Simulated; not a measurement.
# A defect in a wire: Ir wire along [110], 2 atoms a period, Pt in place of one Ir

Aim: how much does this defect scatter, and at which energies?

Method: DFT PBE, plane waves, PAW; relaxation of a wire's period, in the first sound run; inputs show where later runs differ.

## 1. Set-up

The cell holds 2 atoms: 2 Ir. Cell: a = 8.735 Å, b = 8.168 Å, c = 2.737 Å, α = 90.0°, β = 90.0°, γ = 90.0°. Vacuum lies along a and b. The structure's axis is c.

## 2. Relaxing the period

Band widths follow the bond lengths, so the wire is relaxed first. The atoms and the third cell vector are free; the box across stays fixed as vacuum. Moments are seeded so that a magnetic state can form if it lies lower. A Fermi-Dirac smearing is set since the result may be a metal. The pressure printed is a third of the stress's trace over the whole box, vacuum included; only the stress along the axis is relaxed.

Input file input.yaml:

```yaml
crystal:
  lattice:
    - [8.735, 0.0, 0.0]
    - [0.0, 8.168, 0.0]
    - [0.0, 0.0, 2.7365032432]
  atoms:
    - { symbol: Ir, position: [0.389238695, 0.41625857, 0.0], spin: 0.8 }
    - { symbol: Ir, position: [0.610761305, 0.583772236, 0.5], spin: 0.8 }
magnetization:
  spin_polarized: true
kpoints:
  mp_grid: { grid: [1, 1, 30] }
scf:
  occupations: { method: fermi_dirac, width: 0.05 }
hamiltonian:
  xc: pbe
relax:
  cell: { fix: [a, b, alpha, beta, gamma] }
  max_steps: 60
```

On the command line:

```sh
dft run input.yaml --threads 4 --pin off --max-ram 16384MiB --backend cpu --events-out ev --progress --plain --runs-dir out
```

Numbers of over 12 decimals in the logs are rounded to 6 here.

What it wrote:

```text
Engine: dft, aarch64-unknown-linux-gnu
Pseudopotentials: kind: paw
Pseudopotential: Ir, paw, valence charge 17, recommended cutoff 420 eV (normal), Ir.paw
Functional definition: PBE
  parameter kappa = 0.804
  parameter beta = 0.066725
  exchange = pbe_x(kappa = kappa, mu = beta*pi^2/3)
  correlation = pbe_c(beta = beta)
Crystal: 2 atoms, lattice volume = 195.243 Å³
Basis set: ecut = 420 eV, 3827 PW (Γ), exchange–correlation on 120×120×40 points (8 copies of the dense FFT grid, shifted against one another)
Bands: 22, of which v1, the nominal top of the filled ones, is band 17 counted from 1 (16 counted from 0)
Symmetry: 4 space group operations
Space group: P21/m (ITA 11), of the structure as read, at distance tolerance 5.8e-5 Å
Magnetic group: BNS 11.50 (UNI 57), of the structure as read, at distance tolerance 5.8e-5 Å
k-points: 16 of 30
Non-local potential: Ir, projectors of the file, l = 0: 3, l = 1: 2, l = 2: 2, l = 3: 1
PAW form: soft (Blöchl's): semilocal exchange-correlation on the pseudo side does not see the compensation charge
PAW one-centre angular grid: Ir, 590 points (default); XC on 64 Gauss nodes
Initial density: superposition of atomic densities (neutral atoms: chi_scale 0, normalization atom)
Starting moments: Σ|m| = 1.6 μB on 2 of 2 sites
Initial wavefunctions: pseudopotential atomic-orbital guess
Functional: x = pbe(κ = 0.804, μ = 0.219515), c = pbe(β = 0.066725)
SCF iter   1: F=—  HF=-23863.314058 eV  |F-HF|=—  |Δ(HF+E_count)|=         —  Δρ=1.22e-2 (↑1.22e-2 ↓1.16e-2)  dr2=1.81e0  dr2_m=4.46e-2  M=1.769 μB ∫|m|=1.771 μB  β_m=0.30  ethr=3.10e-3  ⟨swp⟩=6.2  Hψ=3222  notcnv=0
Mixer restart at iter 1: flushing history
preconditioner: auto → LDOS  [metal: Δε(μ)=0.009 eV  Ē_g=4.406 eV  σ=0.050 eV  W_gap=0.05  n_scr=20 (ndim 8)  ℏωp=11.3 eV  f_vac=0.630  D(μ)=9.31/eV (n_scr^D=88)]
spin=Collinear: LDOS preconditioning applied to the charge; magnetization (m = ρ↑ − ρ↓) channel mixes plain (no charge-response kernel on spin).
SCF iter   2: F=—  HF=-23863.378180 eV  |F-HF|=—  |Δ(HF+E_count)|=   6.41e-2  Δρ=8.27e-3 (↑8.27e-3 ↓6.68e-3)  dr2=4.29e-1  dr2_m=3.59e-2  M=1.900 μB ∫|m|=1.902 μB  β_m=0.43  ethr=3.10e-3  ⟨swp⟩=2.7  Hψ=1342  notcnv=0
SCF iter   3: F=—  HF=-23863.611972 eV  |F-HF|=—  |Δ(HF+E_count)|=   2.34e-1  Δρ=4.11e-3 (↑4.11e-3 ↓3.60e-3)  dr2=3.71e-2  dr2_m=1.70e-2  M=2.107 μB ∫|m|=2.114 μB  β_m=0.67  ethr=1.26e-3  ⟨swp⟩=2.1  Hψ=1095  notcnv=0
SCF iter   4: F=—  HF=-23863.794330 eV  |F-HF|=—  |Δ(HF+E_count)|=         —  Δρ=8.97e-3 (↑8.97e-3 ↓8.15e-3)  dr2=1.93e-2  dr2_m=1.20e-1  M=3.009 μB ∫|m|=3.024 μB  β_m=0.67  ethr=1.09e-4  ⟨swp⟩=2.6  Hψ=1211  notcnv=0
Mixer restart at iter 4: flushing history
SCF iter   5: F=—  HF=-23863.791308 eV  |F-HF|=—  |Δ(HF+E_count)|=   3.02e-3  Δρ=4.28e-3 (↑4.28e-3 ↓4.07e-3)  dr2=2.60e-3  dr2_m=2.95e-2  M=3.144 μB ∫|m|=3.168 μB  β_m=0.84  ethr=5.68e-5  ⟨swp⟩=2.3  Hψ=1334  notcnv=0
SCF iter   6: F=—  HF=-23863.795599 eV  |F-HF|=—  |Δ(HF+E_count)|=   4.29e-3  Δρ=6.27e-4 (↑6.08e-4 ↓6.27e-4)  dr2=7.77e-4  dr2_m=4.30e-4  M=3.294 μB ∫|m|=3.333 μB  β_m=0.78  ethr=7.65e-6  ⟨swp⟩=2.2  Hψ=1524  notcnv=0
SCF iter   7: F=—  HF=-23863.795833 eV  |F-HF|=—  |Δ(HF+E_count)|=   2.34e-4  Δρ=2.14e-4 (↑1.31e-4 ↓2.14e-4)  dr2=3.06e-5  dr2_m=4.53e-5  M=3.306 μB ∫|m|=3.348 μB  β_m=0.89  ethr=2.29e-6  ⟨swp⟩=2.2  Hψ=1183  notcnv=0
SCF iter   8: F=—  HF=-23863.795955 eV  |F-HF|=—  |Δ(HF+E_count)|=   1.22e-4  Δρ=6.29e-5 (↑6.29e-5 ↓3.75e-5)  dr2=7.93e-6  dr2_m=3.05e-6  M=3.316 μB ∫|m|=3.360 μB  β_m=0.83  ethr=9.00e-8  ⟨swp⟩=2.0  Hψ=1287  notcnv=0
SCF iter   9: F=—  HF=-23863.795955 eV  |F-HF|=—  |Δ(HF+E_count)|=   6.59e-7  Δρ=2.00e-5 (↑1.34e-5 ↓2.00e-5)  dr2=5.93e-7  dr2_m=4.14e-7  M=3.319 μB ∫|m|=3.363 μB  β_m=0.92  ethr=2.33e-8  ⟨swp⟩=2.6  Hψ=1253  notcnv=0
SCF iter  10: F=—  HF=-23863.795956 eV  |F-HF|=—  |Δ(HF+E_count)|=   6.57e-7  Δρ=1.24e-5 (↑9.06e-6 ↓1.24e-5)  dr2=8.75e-7  dr2_m=1.03e-7  M=3.319 μB ∫|m|=3.363 μB  β_m=0.78  ethr=1.74e-9  ⟨swp⟩=2.1  Hψ=1251  notcnv=0
SCF iter  11: F=—  HF=-23863.795956 eV  |F-HF|=—  |Δ(HF+E_count)|=   1.20e-7  Δρ=7.96e-6 (↑3.95e-6 ↓7.96e-6)  dr2=3.34e-8  dr2_m=4.95e-8  M=3.319 μB ∫|m|=3.363 μB  β_m=0.89  ethr=1.74e-9  ⟨swp⟩=2.1  Hψ=1032  notcnv=0
SCF iter  12: F=—  HF=-23863.795956 eV  |F-HF|=—  |Δ(HF+E_count)|=   3.33e-8  Δρ=2.74e-6 (↑1.63e-6 ↓2.74e-6)  dr2=6.29e-9  dr2_m=6.97e-9  M=3.319 μB ∫|m|=3.363 μB  β_m=0.94  ethr=9.82e-11  ⟨swp⟩=2.1  Hψ=1283  notcnv=0
SCF iter  13: F=-23863.795956 eV  HF=-23863.795956 eV  |F-HF|=1.38e-10  |Δ(HF+E_count)|=   8.01e-9  Δρ=5.90e-7 (↑1.74e-7 ↓5.90e-7)  dr2=3.10e-10  dr2_m=1.93e-10  M=3.319 μB ∫|m|=3.363 μB  ethr=1.85e-11  ⟨swp⟩=1.8  Hψ=2424  notcnv=0
SCF 1 converged in 13 iterations: F = -23863.795956 eV  dr2 = 3.10e-10
  greatest PAW one-centre occupation: 1.001 electrons in one spin orbital (limit 2), on the Ir atom at site 1 (counted from 0), in its partial waves of l = 1
relax step   1: F+E_penalty+E_count = -23863.79595579 eV  Δ(F+E_penalty+E_count) = +0.000e0 eV  max|allowed force component| = 2.316e0 eV/Å  Δτ_max = 0.0000 Å  P = -4.643 GPa  Ω = 195.243 Å³  fix = [a, b, alpha, beta, gamma]  reactions: a -3.695, b -1.889 GPa; gamma +2.601 GPa/rad  (13 SCF iters, dr2 threshold 1.00e-7 eV, accepted)
Crystal: 2 atoms, lattice volume = 189.999 Å³
Basis set: ecut = 420 eV, 3727 PW (Γ), exchange–correlation on 120×120×40 points (8 copies of the dense FFT grid, shifted against one another)
Initial density: handed on by an earlier stage of this run
Starting moments: Σ|m| = 1.6 μB on 2 of 2 sites; this step starts from the density that it was given
Initial wavefunctions: those handed on with the density
iter 1 solved again at ethr=1.44e-3 eV; its pass at ethr=3.10e-3 eV (dr2=4.90e-1 eV) is discarded
SCF iter   1: F=—  HF=-23864.559905 eV  |F-HF|=—  |Δ(HF+E_count)|=         —  Δρ=1.25e-2 (↑1.25e-2 ↓1.12e-2)  dr2=5.00e-1  dr2_m=1.74e-1  M=2.409 μB ∫|m|=2.475 μB  β_m=0.30  ethr=1.44e-3  ⟨swp⟩=1.0  Hψ=4293  notcnv=0
preconditioner: auto → LDOS  [metal: Δε(μ)=0.028 eV  Ē_g=5.392 eV  σ=0.050 eV  W_gap=0.14  n_scr=20 (ndim 8)  ℏωp=11.4 eV  f_vac=0.669  D(μ)=4.89/eV (n_scr^D=26)]
spin=Collinear: LDOS preconditioning applied to the charge; magnetization (m = ρ↑ − ρ↓) channel mixes plain (no charge-response kernel on spin).
SCF iter   2: F=—  HF=-23864.460404 eV  |F-HF|=—  |Δ(HF+E_count)|=   9.95e-2  Δρ=7.37e-3 (↑7.37e-3 ↓6.65e-3)  dr2=6.65e-2  dr2_m=6.84e-2  M=2.510 μB ∫|m|=2.565 μB  β_m=0.42  ethr=1.44e-3  ⟨swp⟩=2.2  Hψ=1157  notcnv=0
[...]
relax step   8: F+E_penalty+E_count = -23864.70784440 eV  Δ(F+E_penalty+E_count) = -5.715e-6 eV  max|allowed force component| = 3.340e-3 eV/Å  Δτ_max = 0.0027 Å  P = -0.014 GPa  Ω = 174.164 Å³  energy of the carried Pulay correction = +1.444e-3 eV  fix = [a, b, alpha, beta, gamma]  reactions: a -0.019, b -0.037 GPa; gamma -0.002 GPa/rad  (8 SCF iters, accepted)
relax step   9: F+E_penalty+E_count = -23864.70614145 eV  Δ(F+E_penalty+E_count) = +1.703e-3 eV  max|allowed force component| = 1.701e-1 eV/Å  Δτ_max = 0.1303 Å  P = -0.298 GPa  Ω = 174.219 Å³  energy of the carried Pulay correction = +1.440e-3 eV  fix = [a, b, alpha, beta, gamma]  (12 SCF iters, rejected (line search))
relax step  10: F+E_penalty+E_count = -23864.70785449 eV  Δ(F+E_penalty+E_count) = -1.009e-5 eV  max|allowed force component| = 3.799e-3 eV/Å  Δτ_max = 0.0058 Å  P = -0.016 GPa  Ω = 174.179 Å³  energy of the carried Pulay correction = +1.443e-3 eV  fix = [a, b, alpha, beta, gamma]  reactions: a -0.018, b -0.037 GPa; gamma -0.002 GPa/rad  (12 SCF iters, accepted)
relax step  11: F+E_penalty+E_count = -23864.70760646 eV  Δ(F+E_penalty+E_count) = +2.480e-4 eV  max|allowed force component| = 7.447e-2 eV/Å  Δτ_max = 0.0950 Å  P = -0.156 GPa  Ω = 174.269 Å³  energy of the carried Pulay correction = +1.437e-3 eV  fix = [a, b, alpha, beta, gamma]  (11 SCF iters, rejected (line search))
relax step  12: F+E_penalty+E_count = -23864.70787614 eV  Δ(F+E_penalty+E_count) = -2.165e-5 eV  max|allowed force component| = 4.465e-3 eV/Å  Δτ_max = 0.0121 Å  P = -0.017 GPa  Ω = 174.184 Å³  energy of the carried Pulay correction = +1.443e-3 eV  fix = [a, b, alpha, beta, gamma]  reactions: a -0.018, b -0.037 GPa; gamma -0.002 GPa/rad  (11 SCF iters, accepted)
Basis set: ecut = 420 eV, 3347 PW (Γ), exchange–correlation on 120×120×36 points (8 copies of the dense FFT grid, shifted against one another)
Initial wavefunctions: pseudopotential atomic-orbital guess (no wavefunctions were taken with the density)
iter 1 solved again at ethr=1.04e-6 eV; its pass at ethr=3.10e-3 eV (dr2=3.55e-4 eV) is discarded
SCF iter   1: F=—  HF=-23864.704873 eV  |F-HF|=—  |Δ(HF+E_count)|=         —  Δρ=1.27e-4 (↑1.27e-4 ↓1.22e-4)  dr2=2.14e-5  dr2_m=1.15e-7  M=1.344 μB ∫|m|=1.353 μB  β_m=0.65  ethr=1.04e-6  ⟨swp⟩=3.1  Hψ=5116  notcnv=0
preconditioner: auto → LDOS  [metal: Δε(μ)=0.048 eV  Ē_g=5.511 eV  σ=0.050 eV  W_gap=0.23  n_scr=10 (ndim 8)  ℏωp=11.9 eV  f_vac=0.654  D(μ)=5.07/eV (n_scr^D=30)]
spin=Collinear: LDOS preconditioning applied to the charge; magnetization (m = ρ↑ − ρ↓) channel mixes plain (no charge-response kernel on spin).
SCF iter   2: F=—  HF=-23864.704881 eV  |F-HF|=—  |Δ(HF+E_count)|=   7.82e-6  Δρ=4.15e-5 (↑4.15e-5 ↓3.84e-5)  dr2=1.72e-6  dr2_m=1.67e-7  M=1.345 μB ∫|m|=1.354 μB  β_m=0.56  ethr=6.31e-8  ⟨swp⟩=2.7  Hψ=1275  notcnv=0
SCF iter   3: F=—  HF=-23864.704884 eV  |F-HF|=—  |Δ(HF+E_count)|=   2.29e-6  Δρ=1.39e-5 (↑1.39e-5 ↓1.28e-5)  dr2=3.08e-7  dr2_m=9.45e-8  M=1.345 μB ∫|m|=1.355 μB  β_m=0.68  ethr=5.05e-9  ⟨swp⟩=2.1  Hψ=1034  notcnv=0
SCF iter   4: F=—  HF=-23864.704884 eV  |F-HF|=—  |Δ(HF+E_count)|=   3.40e-7  Δρ=5.82e-6 (↑5.76e-6 ↓5.82e-6)  dr2=6.09e-8  dr2_m=4.13e-8  M=1.345 μB ∫|m|=1.355 μB  β_m=0.80  ethr=9.06e-10  ⟨swp⟩=2.1  Hψ=1039  notcnv=0
SCF iter   5: F=—  HF=-23864.704884 eV  |F-HF|=—  |Δ(HF+E_count)|=   2.38e-8  Δρ=2.80e-6 (↑1.73e-6 ↓2.80e-6)  dr2=2.07e-8  dr2_m=5.04e-9  M=1.346 μB ∫|m|=1.355 μB  β_m=0.74  ethr=1.79e-10  ⟨swp⟩=2.2  Hψ=1174  notcnv=0
SCF iter   6: F=—  HF=-23864.704884 eV  |F-HF|=—  |Δ(HF+E_count)|=   2.23e-9  Δρ=9.82e-7 (↑7.24e-7 ↓9.82e-7)  dr2=1.15e-9  dr2_m=8.63e-10  M=1.346 μB ∫|m|=1.355 μB  β_m=0.87  ethr=6.09e-11  ⟨swp⟩=2.5  Hψ=1228  notcnv=0
SCF iter   7: F=—  HF=-23864.704884 eV  |F-HF|=—  |Δ(HF+E_count)|=   2.16e-9  Δρ=3.92e-7 (↑2.79e-7 ↓3.92e-7)  dr2=1.48e-10  dr2_m=1.45e-10  M=1.346 μB ∫|m|=1.355 μB  β_m=0.89  ethr=3.39e-12  ⟨swp⟩=2.2  Hψ=1133  notcnv=0
SCF iter   8: F=—  HF=-23864.704884 eV  |F-HF|=—  |Δ(HF+E_count)|=  1.02e-10  Δρ=8.82e-8 (↑8.69e-8 ↓8.82e-8)  dr2=4.54e-12  dr2_m=1.03e-11  M=1.346 μB ∫|m|=1.355 μB  β_m=0.95  ethr=1.00e-12  ⟨swp⟩=2.2  Hψ=1055  notcnv=0
SCF iter   9: F=-23864.704884 eV  HF=-23864.704884 eV  |F-HF|=0.00e0  |Δ(HF+E_count)|=  4.37e-11  Δρ=3.67e-8 (↑2.76e-8 ↓3.67e-8)  dr2=2.35e-12  dr2_m=1.00e-12  M=1.346 μB ∫|m|=1.355 μB  ethr=1.00e-12  ⟨swp⟩=5.0  Hψ=3159  notcnv=0
SCF 13 converged in 9 iterations: F = -23864.704884 eV  dr2 = 2.35e-12
relax step  13: F+E_penalty+E_count = -23864.70488387 eV  Δ(F+E_penalty+E_count) = +2.992e-3 eV  max|allowed force component| = 4.711e-3 eV/Å  Δτ_max = 0.0000 Å  P = -0.010 GPa  Ω = 174.184 Å³  fix = [a, b, alpha, beta, gamma]  reactions: a -0.013, b -0.034 GPa; gamma -0.005 GPa/rad  stress off target by 1.52e-2 GPa on what of the cell is left free  SCF on the basis re-selected at this cell (its energy is not comparable with the rows above)  (9 SCF iters)
basis re-selected at this cell: Δ(F+E_penalty+E_count) = +2.992e-3 eV, ΔP = +0.006 GPa vs the last step (what re-selecting the basis moved, of the pressure what is left beyond the Pulay correction that the steps carried, after the strain that the cell walked since its last selection, with what the two solves' SCF thresholds leave and, on support functions, any second-order correction that the steps lacked; it is no measure of the basis error at this ecutwfc). The dense FFT grid was sized anew with the basis: this SCF ran on 60×60×18 points, the steps before it on 60×60×20, so part of this shift can come from that change (see relax.cell in the input reference). [rest of the remark cut]
SCF converged after 9 iterations
Magnetization: 1.3457 μB (17.6728 up, 16.3272 down)
Absolute magnetization: 1.3555 μB (∫|ρ↑−ρ↓|, with the PAW one-centre terms)
Spin contamination: 0.0060 ħ² per cell (⟨S²⟩ above its minimum at these occupations)
Per-site moments (μB) at R_I (Å): [(0.517087, 1.007058), (0.517087, 1.007058)]
Free energy (F): -23864.704884 eV
Harris-Foulkes:  -23864.704884 eV  (|F-HF|=0.00e0)
Internal energy: -23864.663107 eV  (E = F + TS)
E sigma→0 (E₀):  -23864.683996 eV
Entropy (-TS):   -0.041777 eV (-20.888 meV/atom)
Fermi energy:    -0.438974 eV
--- Per-component energies (eV) ---
  E_band       = -1009.799850
  E_kinetic    = 1239.727303
  E_local      = -10785.643433  (includes V_loc(G=0)·N_el)
  E_nonlocal   = 151.477855
  E_hartree    = 4720.716846
  E_xc         = -529.093698
  E_vxc        = -590.566454  (∫ρ·V_xc dr)
  E_paw        = -18448.431978  (= ΣΔE_a)
  E_vpaw       = -466.228806  (= ΣTr[D̂ρ^β])
  E_aug_tail   = 0.000126  (compensation charges beyond the density's cutoff)
  E_ewald      = -213.416127
  E_smearing   = -0.041777  (= −TS)
  E_closure    = -0.000000  (closes the sum)
  Σ components = -23864.704884   (vs F -23864.704884, Δ=0.00e0)
--- Forces (eV/Å), atoms counted from 1 ---
  atom   1  Ir    -0.00471119    -0.00204918     0.00000000
  atom   2  Ir     0.00471119     0.00204918     0.00000000
  max |Σ_I F_I| component: 0.00e0 eV/Å
--- Stress (GPa, compression-positive) ---
       -0.012572       0.005005       0.000000
        0.005005      -0.034031      -0.000000
        0.000000      -0.000000       0.015184
  P = ⅓ Tr σ = -0.0105 GPa (-0.105 kbar)
--- Relaxed structure (12 steps of the walk, 9 accepted, 1 SCFs on fresh bases) ---
  F+E_penalty+E_count = -23864.70488387 eV   max|allowed force component| = 4.711e-3 eV/Å   (the final SCF, on the basis selected at the relaxed cell)
  cell:  # Å, volume = 174.1843 Å³
    - [8.735, 0, 0.0]
    - [0, 8.168, 0.0]
    - [0.0, 0.0, 2.441352]
  atoms:
    - { symbol: Ir, position: [0.393498, 0.424336, 0.0] }
    - { symbol: Ir, position: [0.606502, 0.575695, 0.5] }
```

Wall time 37 s (4 threads of Arm Neoverse V1, shared host); peak memory 0.52 GiB; 2.3 min of CPU time.

Relaxation path:

| step | energy less that of the first step (eV) | largest force component (eV/Å) | pressure (GPa) | volume (Å³) |
| --- | --- | --- | --- | --- |
| 1 | 0.0000 | 2.3160 | -4.64 | 195.24 |
| 2 | -0.6696 | 1.2872 | 0.22 | 190.00 |
| 3 | -0.8733 | 0.4053 | -1.02 | 180.48 |
| 4 | -0.9071 | 0.1708 | 0.03 | 175.53 |
| 5 | -0.9026 | 0.1923 | 0.66 | 172.08 |
| 6 | -0.9118 | 0.0250 | -0.08 | 174.29 |
| 7 | -0.9119 | 0.0046 | -0.01 | 174.16 |
| 8 | -0.9119 | 0.0033 | -0.01 | 174.16 |
| 9 | -0.9102 | 0.1701 | -0.30 | 174.22 |
| 10 | -0.9119 | 0.0038 | -0.02 | 174.18 |
| 11 | -0.9116 | 0.0745 | -0.16 | 174.27 |
| 12 | -0.9119 | 0.0045 | -0.02 | 174.18 |
| 13* | -0.9089 | 0.0047 | -0.01 | 174.18 |

Relaxation steps marked * repeat the geometry before them on a plane-wave basis chosen anew for their cell, so energy and pressure can jump there. Relaxation steps 5, 9, 11 were tried and not accepted.

The run keeps the 4 symmetry operations that it works with, so distortions that break them were not tested.

```csv
cell as run,before,after,change
c (Å),2.737,2.441,-10.8 %
```

The atoms that moved most (Å, along periodic axes as changes of fractional coordinates times the final cell, across vacuum about the mean position):

| atom | dx | dy | dz | length |
| --- | --- | --- | --- | --- |
| Ir1 | 0.037 | 0.066 | 0.000 | 0.076 |
| Ir2 | -0.037 | -0.066 | 0.000 | 0.076 |

The relaxed structure:

```xyz
2
Lattice="8.7350 0.0000 0.0000 0.0000 8.1680 0.0000 0.0000 0.0000 2.4414" Properties=species:S:1:pos:R:3
Ir    3.4372    3.4660    0.0000
Ir    5.2978    4.7023    1.2207
```

This step gave:

```
energy at zero smearing    : -23864.6840 eV
total moment               : 1.346 μB
absolute moment            : 1.355 μB
cell length along the wire : 2.441 Å
```

Site moment by atom:

| atom | site moment (μB) |
| --- | --- |
| Ir1 | 0.517 |
| Ir2 | 0.517 |

The cell's length comes to 2.441 Å with an absolute moment of 1.36 μB a cell.

(Continued in part 2 of 3.)

[Logs are printed without paths, hosts, clocks, repeated set-up lines and the standing remarks that a program may print on its own settings, such as how far it seeks lower states.]

[Hosts, paths, dates, database ids (printed as entryN), source tags and the programs' standing remarks are cut or masked in the printed files.]
